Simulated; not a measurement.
**Nb started on a H site next to Nb started on a H site in rocksalt LiH, 64 atoms, charge 0**

These are results of an electronic-structure code, DFT, PBEsol, PAW, plane waves, not measurements.

Command:

```sh
dft run in.yaml --threads 7 --pin off --max-ram 13300MiB --runs-dir r --events-out ev --progress --plain
```

The input less its lattice and atoms:

```yaml
crystal:
  symmetry: { detect: false }
kpoints:
  mp_grid: { grid: [1, 1, 1], shift: [0.25, 0.25, 0.25] }
hamiltonian:
  xc: pbesol
scf:
  occupations: { method: fermi_dirac, width: 0.01 }
relax:
  f_tol: 0.03
  max_steps: 80
  escape_saddle: false
  adjacent_minimum: "off"
output:
  forces: true
  eigenvalues: true
  populations: true
```

Start:

```xyz
64
Lattice="7.9599 0.0000 0.0000 0.0000 7.9599 0.0000 0.0000 0.0000 7.9599" Properties=species:S:1:pos:R:3 pbc="T T T"
H     1.9861    7.9568    0.0220
H     2.0058    7.9482    3.9838
H     1.9724    3.9756    7.9592
H     5.9873    7.9387    7.9524
H     5.9624    0.0023    3.9589
H     5.9481    3.9810    0.0283
H     5.9823    3.9615    4.0175
H     0.0305    1.9961    7.9233
H     0.0061    5.9395    7.9267
H     0.0107    5.9019    3.9963
H     3.9481    1.9664    7.9466
H     3.9535    1.9614    3.9683
H     3.9543    5.9805    7.9550
H     3.9883    5.9815    3.9580
H     0.0019    0.0052    1.9837
H     0.0235    0.0055    5.9860
H     0.0286    4.0066    1.9941
H     0.0012    3.9753    5.9768
H     3.9691    0.0092    1.9789
H     3.9826    0.0102    5.9885
H     4.0085    3.9685    1.9738
H     3.9588    3.9676    5.9810
H     1.9862    1.9752    1.9984
H     1.9899    1.9721    5.9753
H     2.0025    5.9770    1.9678
H     1.9788    5.9970    5.9448
H     5.9702    1.9873    1.9823
H     5.9928    2.0192    5.9927
H     5.9509    5.9832    1.9871
H     5.9780    5.9723    5.9730
Nb    2.0090    3.9766    3.9761
Nb    0.0204    2.0035    3.9586
Li    7.9262    0.0103    0.0123
Li    0.0010    0.0056    3.9943
Li    0.0051    3.9668    7.9318
Li    0.0255    4.0088    3.9818
Li    3.9786    7.9206    7.9536
Li    3.9818    7.9442    3.9716
Li    3.9698    3.9727    7.9333
Li    4.0003    3.9748    3.9856
Li    1.9699    1.9974    0.0138
Li    1.9415    1.9889    3.9693
Li    1.9868    5.9591    0.0007
Li    2.0005    6.0019    3.9814
Li    5.9495    1.9889    7.9371
Li    5.9668    1.9927    3.9769
Li    5.9685    6.0069    7.9468
Li    5.9444    5.9560    3.9719
Li    1.9867    7.9323    1.9976
Li    1.9710    0.0178    6.0166
Li    2.0025    3.9524    1.9870
Li    1.9806    3.9553    5.9798
Li    5.9604    0.0283    1.9790
Li    5.9783    0.0157    5.9987
Li    5.9598    3.9993    1.9638
Li    5.9565    3.9507    5.9741
Li    7.9546    2.0068    1.9737
Li    0.0152    1.9879    5.9617
Li    7.9210    5.9762    1.9688
Li    7.9433    5.9526    5.9851
Li    3.9647    2.0185    2.0106
Li    3.9615    1.9718    5.9390
Li    4.0287    5.9597    1.9869
Li    3.9717    5.9779    5.9710
```

Steps:

| step | energy less the first (eV) | largest force component (eV/Å) |
| --- | --- | --- |
| start | 0.000 | 5.139 |
| 1 | -5.206 | 3.740 |
| 2 | -9.027 | 3.061 |
| 3 | -12.033 | 2.139 |
| 4 | -12.517 | 9.538 |
| 5 | -14.158 | 0.456 |
| 6 | -14.524 | 0.954 |
| 7 | -14.915 | 1.059 |
| 8 | -15.433 | 0.616 |
| 9 | -15.967 | 0.571 |
| 10 | -16.455 | 0.908 |
| 11 | -16.815 | 0.788 |
| 12 | -17.300 | 0.519 |
| 13 | -17.648 | 0.838 |
| 14 | -17.842 | 0.760 |
| 15 | -18.060 | 0.550 |
| 16 | -18.135 | 0.538 |
| 17 | -18.200 | 0.181 |
| 18 | -18.214 | 0.276 |
| 19 | -18.230 | 0.086 |
| 20 | -18.265 | 0.146 |
| 21 | -18.315 | 0.220 |
| 22 | -18.315 | 0.219 |
| 23 | -18.366 | 0.110 |
| 24 | -18.387 | 0.088 |
| 25 | -18.393 | 0.088 |
| 26 | -18.411 | 0.104 |
| 27 | -18.425 | 0.098 |
| 28 | -18.455 | 0.148 |
| 29 | -18.491 | 0.203 |
| 30 | -18.570 | 0.143 |
| 31 | -18.579 | 0.214 |
| 32 | -18.618 | 0.216 |
| 33 | -18.638 | 0.161 |
| 34 | -18.645 | 0.148 |
| 35 | -18.681 | 0.179 |
| 36 | -18.702 | 0.356 |
| 37 | -18.780 | 0.441 |
| 38 | -18.881 | 0.244 |
| 39 | -18.881 | 0.210 |
| 40 | -18.916 | 0.153 |
| 41 | -18.933 | 0.059 |
| 42 | -18.937 | 0.010 |

A structure on the way, about -9.03 eV from the start:

```xyz
64
Lattice="7.9599 0.0000 0.0000 0.0000 7.9599 0.0000 0.0000 0.0000 7.9599" Properties=species:S:1:pos:R:3 pbc="T T T"
H     1.9786    0.0007    0.0199
H     1.9899    7.9281    3.9764
H     1.9760    3.9737    0.0046
H     5.9854    7.9478    7.9515
H     5.9815    0.0182    3.9646
H     5.9559    3.9752    0.0200
H     5.9596    3.9521    4.0022
H     0.0221    1.9960    7.9296
H     0.0065    5.9422    7.9347
H     0.0221    5.9484    3.9989
H     3.9505    1.9774    7.9486
H     3.9789    1.9836    3.9801
H     3.9583    5.9736    7.9562
H     3.9708    5.9594    3.9634
H     7.9514    7.9588    1.9951
H     0.0088    0.0085    5.9699
H     0.0228    4.0003    2.0136
H     7.9580    3.9739    5.9581
H     3.9714    0.0079    1.9902
H     3.9820    0.0086    5.9753
H     4.0000    3.9776    1.9922
H     3.9625    3.9761    5.9628
H     1.9808    1.9769    2.0218
H     1.9904    1.9737    5.9577
H     2.0069    5.9670    1.9901
H     1.9872    5.9945    5.9404
H     5.9672    1.9839    1.9935
H     5.9917    2.0045    5.9719
H     5.9588    5.9784    1.9953
H     5.9749    5.9697    5.9640
Nb    1.8580    3.8308    3.9575
Nb    0.1689    2.1648    3.9654
Li    7.9414    7.9553    0.0122
Li    0.0163    7.8250    3.9920
Li    7.9521    3.9808    7.9390
Li    7.7198    4.2613    3.9871
Li    3.9676    7.9388    7.9575
Li    3.9919    7.9380    3.9727
Li    3.9824    3.9697    7.9362
Li    4.1369    3.9568    3.9878
Li    1.9869    1.9803    0.0099
Li    2.2197    1.7159    3.9714
Li    1.9828    5.9735    7.9572
Li    1.9811    6.1344    3.9846
Li    5.9382    1.9936    7.9465
Li    5.8297    2.0087    3.9731
Li    5.9732    5.9881    7.9468
Li    5.9410    5.9722    3.9769
Li    1.9758    7.9425    1.9913
Li    1.9634    0.0222    6.0069
Li    1.9706    3.9305    1.7880
Li    1.9529    3.9321    6.1575
Li    5.9703    0.0344    1.9883
Li    5.9845    0.0201    5.9837
Li    5.9691    3.9808    1.9665
Li    5.9721    3.9467    5.9754
Li    0.0151    2.0293    1.7862
Li    0.0436    2.0141    6.1512
Li    7.9438    5.9644    1.9705
Li    0.0005    5.9530    5.9833
Li    3.9567    2.0209    2.0024
Li    3.9579    1.9838    5.9503
Li    4.0049    5.9551    1.9881
Li    3.9612    5.9671    5.9650
```

End:

```xyz
64
Lattice="7.9599 0.0000 0.0000 0.0000 7.9599 0.0000 0.0000 0.0000 7.9599" Properties=species:S:1:pos:R:3 pbc="T T T"
H     2.0358    7.9076    7.7791
H     2.2233    0.0020    3.8301
H     2.1655    3.9509    7.8643
H     6.0524    7.9422    7.8980
H     6.0080    0.0397    3.8612
H     5.9766    3.8627    0.1777
H     6.0911    3.4540    4.4444
H     0.0322    1.9336    0.1867
H     0.1552    5.9243    7.9103
H     7.5270    6.1174    4.1276
H     3.9643    1.9432    7.8706
H     4.0687    1.9294    3.9874
H     4.0052    5.9031    7.8166
H     4.4905    5.8507    4.0060
H     0.0794    7.9349    1.9337
H     0.0372    7.7553    6.0626
H     0.3528    4.2046    1.8890
H     7.3819    4.1493    6.2662
H     4.1030    7.8810    1.9418
H     3.9510    7.8952    5.8639
H     2.5734    4.0408    3.5771
H     4.1036    3.9228    5.9837
H     2.1597    1.8621    1.8098
H     1.6089    2.1079    5.7508
H     2.2449    6.0693    1.8349
H     1.8292    5.7843    5.2834
H     5.9020    1.9375    1.9260
H     5.9118    1.7381    6.1977
H     6.0655    6.0514    1.6817
H     5.9103    6.1128    6.1511
Nb    0.8251    4.7377    3.7653
Nb    0.0093    3.0741    4.8343
Li    0.1173    7.7981    0.0546
Li    0.0738    7.9500    3.9188
Li    0.0652    3.8723    7.9055
Li    6.2468    5.0845    4.8947
Li    4.0071    7.9072    7.8314
Li    4.1260    0.0983    3.9213
Li    4.0561    3.9164    7.9252
Li    4.2103    3.8502    4.0100
Li    2.0227    1.9525    7.8782
Li    2.2557    1.9840    3.6834
Li    2.0971    5.8983    0.0349
Li    2.7728    6.1782    3.6076
Li    5.9432    1.9108    0.1422
Li    5.9170    1.7992    3.7381
Li    6.0264    5.8527    7.8825
Li    6.0049    6.3873    3.2993
Li    2.0767    7.9480    1.9081
Li    1.9451    7.9027    5.7460
Li    2.2062    3.8111    1.7377
Li    2.2447    3.9842    5.9903
Li    6.0809    0.0931    1.7610
Li    5.9966    7.8648    5.8834
Li    6.2830    3.9002    2.1127
Li    5.8024    3.4606    6.3559
Li    0.1561    2.0199    2.0415
Li    7.7374    1.4160    6.4839
Li    0.0689    6.0717    1.7106
Li    0.0292    5.9218    6.1062
Li    4.0491    1.8726    1.8533
Li    4.0220    1.8392    5.9205
Li    4.1581    5.9423    1.6903
Li    4.1179    5.9534    5.9288
```

The run converged.

Time: 92 s of wall time on 7 threads of a Neoverse-V2 processor, on a host shared with other runs; peak host memory 0.92 GiB.

How much energy did the relaxation gain, and which atom moved most?

18.94 eV in 42 steps, from a start with small random displacements; atom 36 (Li) moved 2.24 Å, the median atom 0.23 Å (drift of the whole cell removed).

The one k point has no symmetry partners, which can distort the end along one axis.
